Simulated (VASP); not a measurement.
# MgO2 (I4/mcm) in VASP: notebook

One crystal, MgO2, is run at these levels: PBE; tasks: relaxation of cell and atoms.

Program: VASP 6.6.1. These are calculated values, not measurements. Logs are shortened: lines on timing, memory, paths and dates and some standing lists are left out, and cuts for length are marked.

## (1) Starting point

The structure is tetragonal, space group I4/mcm (No. 140). Conventional cell: a = 3.999 Å, b = 3.999 Å, c = 4.746 Å, α = 90.00°, β = 90.00°, γ = 90.00°. Mg (site symmetry 422) has 8 O at 2.00 Å as nearest neighbours. Around O (site symmetry m2m) lie 1 O at 1.30 Å.

The cell was built by a generator and needn't be a form met in nature.

## (2) Relaxation of cell and atoms, PBE, target pressure 104 GPa, at which the enthalpy is minimised

Contents of INCAR:

```
SYSTEM = MgO2
PREC = Accurate ; ENCUT = 700
EDIFF = 1E-7 ; ISMEAR = 0
SIGMA = 0.02 ; LREAL = .False.
LASPH = .True. ; NELM = 80
ALGO = Normal ; ISIF = 3
LWAVE = .False. ; LCHARG = .False.
GGA = PE ; IBRION = 2
NSW = 80 ; EDIFFG = -0.002
PSTRESS = 1040.0 ; KPAR = 4
```

Contents of KPOINTS:

```
Automatic mesh
0
Gamma
  12 12 12
  0 0 0
```

Contents of POSCAR:

```
MgO2
1.0
   -1.9997000000      1.9997000000      2.3729000000
    1.9997000000     -1.9997000000      2.3729000000
    1.9997000000      1.9997000000     -2.3729000000
Mg O
2 4
Direct
    0.2500000000      0.2500000000      0.0000000000
    0.7500000000      0.7500000000      0.0000000000
    0.1151000000      0.6151000000      0.7302000000
    0.6151000000      0.8849000000      0.5000000000
    0.8849000000      0.3849000000      0.2698000000
    0.3849000000      0.1151000000      0.5000000000
```

Potentials or basis: VASP PAW PBE potentials, release 64 (Mg, O).

The run is started by

```sh
$ cat potpaw_PBE.64/Mg/POTCAR potpaw_PBE.64/O/POTCAR > POTCAR
$ mpirun -np 4 vasp_std > vasp.out
```

OUTCAR:

```text
SYSTEM = MgO2
   PREC = Accurate
   ENCUT = 700
   EDIFF = 1E-7
   ISMEAR = 0
   LREAL = .False.
   LASPH = .True.
   NELM = 80
   ISIF = 3
   GGA = PE
   IBRION = 2
   NSW = 80
   EDIFFG = -0.002
   PSTRESS = 1040.0

 ion  position               nearest neighbor table
   1  0.250  0.250  0.000-   5 2.00   3 2.00   6 2.00   6 2.00   4 2.00   3 2.00   4 2.00   5 2.00
                             2 2.37   2 2.37   4 2.77   6 2.77   4 2.77   3 2.77   6 2.77   3 2.77
   2  0.750  0.750  0.000-   5 2.00   4 2.00   3 2.00   4 2.00   6 2.00   6 2.00   3 2.00   5 2.00
                             1 2.37   1 2.37   4 2.77   6 2.77   4 2.77   3 2.77   3 2.77   6 2.77
   3  0.115  0.615  0.730-   5 1.30   2 2.00   1 2.00   1 2.00   2 2.00   1 2.77   2 2.77   2 2.77
                             1 2.77
   4  0.615  0.885  0.500-   6 1.30   2 2.00   2 2.00   1 2.00   1 2.00   1 2.77   2 2.77   1 2.77
                             2 2.77
   5  0.885  0.385  0.270-   3 1.30   2 2.00   1 2.00   2 2.00   1 2.00   1 2.77   2 2.77   2 2.77
                             1 2.77
   6  0.385  0.115  0.500-   4 1.30   1 2.00   1 2.00   2 2.00   2 2.00   2 2.77   2 2.77   1 2.77
                             1 2.77

  LATTYP: Found a body centered tetragonal cell.
 ALAT       =     3.9994000000
 C/A-ratio  =     1.1866279942

  Lattice vectors:

 A1 = (  -1.9997000000,   1.9997000000,   2.3729000000)
 A2 = (   1.9997000000,  -1.9997000000,   2.3729000000)
 A3 = (   1.9997000000,   1.9997000000,  -2.3729000000)

Analysis of symmetry for initial positions (statically):
=====================================================================
 Subroutine PRICEL returns:
 Original cell was already a primitive cell.

 Routine SETGRP: Setting up the symmetry group for a
 body centered tetragonal supercell.

 Subroutine GETGRP returns: Found 16 space group operations
 (whereof  8 operations were pure point group operations)
 out of a pool of 16 trial point group operations.

The static configuration has the point symmetry C_4h.
 The point group associated with its full space group is D_4h.

Analysis of symmetry for dynamics (positions and initial velocities):
=====================================================================
 Subroutine PRICEL returns:
 Original cell was already a primitive cell.

 Routine SETGRP: Setting up the symmetry group for a
 body centered tetragonal supercell.

 Subroutine GETGRP returns: Found 16 space group operations
 (whereof  8 operations were pure point group operations)
 out of a pool of 16 trial point group operations.

The dynamic configuration has the point symmetry C_4h.
 The point group associated with its full space group is D_4h.

 Subroutine INISYM returns: Found 16 space group operations
 (whereof  8 operations are pure point group operations),
 and found     1 'primitive' translations

----------------------------------------------------------------------------------------

                                     Primitive cell

  volume of cell :      37.9550

  direct lattice vectors                    reciprocal lattice vectors
    -1.999700000  1.999700000  2.372900000     0.000000000  0.250037506  0.210712630
     1.999700000 -1.999700000  2.372900000     0.250037506  0.000000000  0.210712630
     1.999700000  1.999700000 -2.372900000     0.250037506  0.250037506  0.000000000

  length of vectors
     3.691646596  3.691646596  3.691646596     0.326984047  0.326984047  0.353606432

  position of ions in fractional coordinates (direct lattice)
     0.250000000  0.250000000  0.000000000
     0.750000000  0.750000000  0.000000000
     0.115100000  0.615100000  0.730200000
     0.615100000  0.884900000  0.500000000
     0.884900000  0.384900000  0.269800000
     0.384900000  0.115100000  0.500000000

  ion indices of the primitive-cell ions
   primitive index   ion index
                 1           1
                 2           2
                 3           3
                 4           4
                 5           5
                 6           6

----------------------------------------------------------------------------------------

 KPOINTS: Automatic mesh

Automatic generation of k-mesh.
 Grid dimensions read from file:
 generate k-points for:   12   12   12

 Generating k-lattice:

  Cartesian coordinates                     Fractional coordinates (reciprocal lattice)
     0.000000000  0.020836459  0.017559386     0.083333333  0.000000000  0.000000000
     0.020836459  0.000000000  0.017559386     0.000000000  0.083333333  0.000000000
     0.020836459  0.020836459  0.000000000     0.000000000  0.000000000  0.083333333

  Length of vectors
     0.027248671  0.027248671  0.029467203

  Shift w.r.t. Gamma in fractional coordinates (k-lattice)
     0.000000000  0.000000000  0.000000000

 Subroutine IBZKPT returns following result:
 ===========================================

 Found    163 irreducible k-points:

 Following reciprocal coordinates:
            Coordinates               Weight
  0.000000  0.000000  0.000000      1.000000
  0.083333  0.000000 -0.000000      8.000000
  0.166667  0.000000 -0.000000      8.000000
  0.250000  0.000000 -0.000000      8.000000
  0.333333  0.000000 -0.000000      8.000000
  0.416667  0.000000 -0.000000      8.000000
[... 16 lines left out ...]
  0.500000  0.166667 -0.000000     16.000000
 -0.416667  0.166667  0.000000     16.000000
 [... further k-points ...]
   k-points           NKPTS =    163   k-points in BZ     NKDIM =    163   number of bands    NBANDS=     18
   number of dos      NEDOS =    301   number of ions     NIONS =      6
   total plane-waves  NPLWV =  32768
   dimension x,y,z NGX =    32 NGY =   32 NGZ =   32
   dimension x,y,z NGXF=    64 NGYF=   64 NGZF=   64
   ions per type =               2   4
   NGX,Y,Z   is equivalent  to a cutoff of  14.41, 14.41, 14.41 a.u.
   NGXF,Y,Z  is equivalent  to a cutoff of  28.82, 28.82, 28.82 a.u.
 SYSTEM =  MgO2
   PREC   = accura    normal or accurate (medium, high low for compatibility)
   ISTART =      0    job   : 0-new  1-cont  2-samecut
   ICHARG =      2    charge: 1-file 2-atom 10-const
   ISPIN  =      1    spin polarized calculation?
   LNONCOLLINEAR =      F non collinear calculations
   LSORBIT =      F    spin-orbit coupling
   LASPH  =      T    aspherical Exc in radial PAW
   ENCUT  =  700.0 eV  51.45 Ry    7.17 a.u.   7.96  7.96  7.96*2*pi/ulx,y,z
   NELM   =     80;   NELMIN=  2; NELMDL= -5     # of ELM steps
   EDIFF  = 0.1E-06   stopping-criterion for ELM
   LREAL  =      F    real-space projection
   EDIFFG = -.2E-02   stopping-criterion for IOM
   NSW    =     80    number of steps for IOM
   IBRION =      2    ionic relax: 0-MD 1-quasi-New 2-CG
   NFREE  =      1    steps in history (QN), initial steepest desc. (CG)
   ISIF   =      3    stress and relaxation
   ISYM   =      2    0-nonsym 1-usesym 2-fastsym
   POTIM  = 0.5000    time-step for ionic-motion
   TEBEG  =    0.0;   TEEND  =   0.0 temperature during run
   PSTRESS= 1040.0 pullay stress
   NELECT =      28.0000    total number of electrons
   NUPDOWN=      -1.0000    fix difference up-down
   EMIN   =  10.00;   EMAX   =-10.00  energy-range for DOS
   EFERMI =   0.00;   METHOD = LEGACY
   ISMEAR =     0;   SIGMA  =   0.02  broadening in eV -4-tet -1-fermi 0-gaus
   EFERMI_NEDOS =   21; number of points for ismear=-14 and -15
   IALGO  =     38    algorithm
   IMIX   =      4    mixing-type and parameters
     AMIX     =   0.40;   BMIX     =  1.00
     AMIX_MAG =   1.60;   BMIX_MAG =  1.00
  volume/ion in A,a.u.               =       6.33        42.69
  Fermi-wavevector in a.u.,A,eV,Ry     =   1.479237  2.795353 29.771486  2.188143
  Thomas-Fermi vector in A             =   2.593420
   LORBIT       =      0    0 simple, 1 ext, 2 COOP (PROOUT), +10 PAW based schemes
   GGA     = PE    functional components
   LHFCALC =     F    Hartree Fock is set to
   AEXX    =    0.0000 exact exchange contribution
   IVDW    =     0    specifies the selected vdW correction
   LEPSILON=     F    determine dielectric tensor
   LRPA    =     F    only Hartree local field effects (RPA)
 conjugate gradient relaxation of ions
 non-spin polarized calculation
 Gauss-broadening in eV      SIGMA  =   0.02
  energy-cutoff  :      700.00
  volume of cell :       37.96
 maximum number of plane-waves:      1618
   NGX = 15   NGY = 15   NGZ = 15

--------------------------------------- Ionic step        1  -------------------------------------------

 number of electron      27.9999998 magnetization

 Free energy of the ion-electron system (eV)
  ---------------------------------------------------
  ext. energy  EPLUGINS =         0.00000000
  ---------------------------------------------------
  free energy    TOTEN  =       -27.71929582 eV

  energy without entropy =      -27.71929582  energy(sigma->0) =      -27.71929582

------------------------ aborting loop because EDIFF is reached ----------------------------------------

  FORCE on cell =-STRESS in cart. coord.  units (eV):
  Direction    XX          YY          ZZ          XY          YZ          ZX
  --------------------------------------------------------------------------------------
  -------------------------------------------------------------------------------------
  Total       27.7027283     27.7027283     21.4080956      0.0000000      0.0000000     -0.0000000
  in kB     1169.4024625   1169.4024625    903.6900421      0.0000000      0.0000000     -0.0000000
  external PRESSURE =      40.8316557 kB  Pullay stress =    1040.0000000 kB
[... 109 lines left out ...]
  energy  without entropy=      -27.6483222760  energy(sigma->0) =      -27.64832228

  enthalpy is  TOTEN    =        -2.7032486418 eV   P V=       24.9450736342

[... ionic steps 4 to 12 ...]

--------------------------------------- Ionic step       13  -------------------------------------------

 number of electron      28.0000011 magnetization

------------------------ aborting loop because EDIFF is reached ----------------------------------------
[... 79 lines left out ...]
--------------------------------------- Ionic step       15  -------------------------------------------

 number of electron      28.0000011 magnetization

 Free energy of the ion-electron system (eV)
  ---------------------------------------------------
  ext. energy  EPLUGINS =         0.00000000
  ---------------------------------------------------
  free energy    TOTEN  =       -28.01594970 eV

  energy without entropy =      -28.01594970  energy(sigma->0) =      -28.01594970

 E-fermi :   8.9181     XC(G=0): -13.1138

 val. band max:        8.7194690861   @ k =   0.5000   0.5000   0.5000
 cond. band min:      12.4674983841   @ k =  -0.2500   0.2500   0.0000
 fundamental gap:      3.7480292980
 Fermi energy:         8.9180788143

 k-point     1 :       0.0000    0.0000    0.0000
  band No.  band energies     occupation
      1     -17.0203      2.00000
      2     -13.7413      2.00000
      3      -7.9128      2.00000
      4      -7.9128      2.00000
      5      -0.2071      2.00000
      6      -0.1275      2.00000
[... 481 lines left out ...]
      5      -1.4257      2.00000
      6      -0.9939      2.00000
[... 10 lines left out ...]
     17      19.3844      0.00000
     18      20.5677      0.00000

 [... further k-points ...]
[... 5 lines left out ...]
  --------------------------------------------------------------------------------------
  -------------------------------------------------------------------------------------
  Total       24.4095921     24.4095921     24.4106239      0.0000000      0.0000000      0.0000000
  in kB     1039.5896080   1039.5896080   1039.6335531      0.0000000      0.0000000      0.0000000
  external PRESSURE =      -0.3957437 kB  Pullay stress =    1040.0000000 kB
[... 25 lines left out ...]
  energy  without entropy=      -28.0159497011  energy(sigma->0) =      -28.01594970

  enthalpy is  TOTEN    =        -3.5967216314 eV   P V=       24.4192280697

 reached required accuracy - stopping structural energy minimisation
```

Wall time 3.2 min (4 MPI ranks of AMD EPYC 9R45 (Zen 5), shared host); peak memory 0.3 GiB.

What came out:

```
Free energy                                            : -28.0159 eV
Relaxed volume                                         : 6.27 Å³/atom
Relaxed cell                                           : a = 3.679 Å, b = 3.679 Å, c = 3.679 Å, α = 114.27°, β = 114.27°, γ = 100.26°
Space group after relaxing (to 0.05 Å)                 : I4/mcm (No. 140)
Energy change on relaxing (the enthalpy is what falls) : -49.4 meV/atom
Ionic steps                                            : 15
Pressure after relaxing                                : 104.0 GPa
Band gap on the k mesh                                 : 3.75 eV, indirect (least direct gap 4.72 eV)
```

The path:
```tsv
step	energy change (eV)	largest force (eV/Å)	pressure (GPa)	volume (Å³)
1	0.0000	5.2736	108.08	37.96
2	1.8974	4.1204	98.93	38.81
3	0.0710	3.6269	92.41	38.43
4	-0.5339	1.8684	93.59	38.23
5	-0.5533	1.0607	98.89	38.07
6	-0.6124	0.1325	96.53	38.13
7	-0.6077	0.0556	96.88	38.12
8	-0.6055	0.1242	97.01	38.12
9	0.2273	0.0417	115.31	36.85
10	-0.2782	0.0611	104.28	37.59
11	-0.2714	0.0598	104.42	37.58
12	-0.2900	0.0825	103.99	37.61
13	-0.2832	0.0294	104.15	37.60
14	-0.3027	0.0126	103.87	37.63
15	-0.2967	0.0005	103.96	37.62
```

Final structure:
```
Mg O
1.0
    -1.99677    1.99677    2.35881
     1.99677   -1.99677    2.35881
     1.99677    1.99677   -2.35881
Mg O
2 4
Direct
  0.25000 0.25000 0.00000
  0.75000 0.75000 0.00000
  0.12461 0.62461 0.74922
  0.62461 0.87539 0.50000
  0.87539 0.37539 0.25078
  0.37539 0.12461 0.50000
```

Caveat: the cell is relaxed towards a set pressure, so the enthalpy falls and the energy may rise. A k mesh can miss the band edges.

## (3) Relaxation of cell and atoms, PBE, target pressure 104 GPa, at which the enthalpy is minimised

This run uses another cell than the first one, of 6.27 Å³/atom, 0.991 times its volume.

INCAR is that of step 2.

KPOINTS is that of step 2.

Contents of POSCAR:

```
MgO2                                    
1.0
   -1.9967703974      1.9967703974      2.3588098020
    1.9967703974     -1.9967703974      2.3588098020
    1.9967703974      1.9967703974     -2.3588098020
  Mg              O             
     2     4
Direct
     0.2500000000000000    0.2500000000000000    0.0000000000000000
     0.7500000000000000    0.7500000000000000    0.0000000000000000
     0.1246081357745049    0.6246081357745049    0.7492162715490098
     0.6246081357745049    0.8753918642254951    0.5000000000000000
     0.8753918642254951    0.3753918642254951    0.2507837284509831
     0.3753918642254951    0.1246081357745049    0.5000000000000000
```

Potentials or basis: VASP PAW PBE potentials, release 64 (Mg, O).

The run is started by

```sh
$ cat potpaw_PBE.64/Mg/POTCAR potpaw_PBE.64/O/POTCAR > POTCAR
$ mpirun -np 4 vasp_std > vasp.out
```

Run time: 36 s. Hardware: 4 MPI ranks of AMD EPYC 9R45 (Zen 5), shared host; peak memory 0.27 GiB.

It converged, with:

| Quantity | Value |
| --- | --- |
| Free energy | -28.0118 eV |
| Relaxed volume | 6.27 Å³/atom |
| Relaxed cell | a = 3.679 Å, b = 3.679 Å, c = 3.679 Å, α = 114.27°, β = 114.27°, γ = 100.26° |
| Space group after relaxing (to 0.05 Å) | I4/mcm (No. 140) |
| Energy change on relaxing (the enthalpy is what falls) | +0.4 meV/atom |
| Ionic steps | 3 |
| Pressure after relaxing | 104.0 GPa |
| Band gap on the k mesh | 3.75 eV, indirect (least direct gap 4.72 eV) |

The path:
```tsv
step	energy change (eV)	largest force (eV/Å)	pressure (GPa)	volume (Å³)
1	0.0000	0.0001	103.95	37.62
2	0.0069	0.0014	104.09	37.61
3	0.0025	0.0003	104.00	37.62
```

Final structure:
```xyz
6
Lattice="-1.9967 1.9967 2.3587 1.9967 -1.9967 2.3587 1.9967 1.9967 -2.3587" Properties=species:S:1:pos:R:3 pbc="T T T"
Mg    0.0000    0.0000    1.1794
Mg    0.0000    0.0000    3.5381
O     2.4943    0.4976    0.0000
O     1.4991    0.4976    2.3587
O    -0.4976    1.4991    2.3587
O     0.4976    1.4991    0.0000
```

Levels at points of the mesh, in eV from the valence-band top:
| k point | band 12 | band 13 | band 14 | band 15 | band 16 | band 17 |
| --- | --- | --- | --- | --- | --- | --- |
| (0.00, 0.00, 0.00) | -3.91 | -3.91 | -0.53 | 5.18 | 5.18 | 8.42 |
| (0.50, 0.00, 0.00) | -2.86 | -2.39 | -2.39 | 3.86 | 3.86 | 11.19 |
| (0.50, 0.50, 0.00) | -2.88 | -2.60 | -1.63 | 4.49 | 4.90 | 10.78 |
| (0.50, 0.50, 0.50) | -1.67 | -1.67 | 0.00 | 4.95 | 4.95 | 12.33 |

Caveat: the cell is relaxed towards a set pressure, so the enthalpy falls and the energy may rise. A k mesh can miss the band edges.
